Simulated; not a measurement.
**BeSe: changes ranked by their effect on the gap on the k mesh**

```yaml
crystal:
  lattice:
    - [0.00000, 2.58854, 2.58854]
    - [2.58854, 0.00000, 2.58854]
    - [2.58854, 2.58854, 0.00000]
  atoms:
    - { symbol: Be, position: [0.00000, 0.00000, 0.00000] }
    - { symbol: Se, position: [0.25000, 0.25000, 0.25000] }
```

Atoms are numbered in the order listed.

The cell was built from the zincblende type and relaxed in the same program, and has space group F-43m; it needn't be a known or the stable phase.

Method: DFT, PBE, all-electron LAPW, scalar-relativistic.

Sampling and basis: a Γ-centred 14×14×14 k mesh, Fermi–Dirac smearing of 0.05 eV, basis error target 1 meV/atom, no spin polarisation.

Semilocal functionals give too small gaps.

In this reference run the gap on the k mesh is 2.67 eV. Each change below is made alone, on the same k mesh, with fractional coordinates held unless an atom is moved; x, y and z are the Cartesian axes.

Question: One change shifts the gap on the k mesh by +0.06 eV. Which?
A. functional pbesol
B. volume scaled by 0.96
C. no relativity
D. volume scaled by 0.98
E. functional r2scan

Answer: C. The others give: functional r2scan, +0.47 eV; volume scaled by 0.96, -0.09 eV; volume scaled by 0.98, -0.04 eV; functional pbesol, -0.15 eV.

Time and hardware: 6 timed runs behind this (inputs of 2 atoms) took 17 to 21 s of wall time each (median 18 s), on one thread (processor not recorded). The program was a development build.
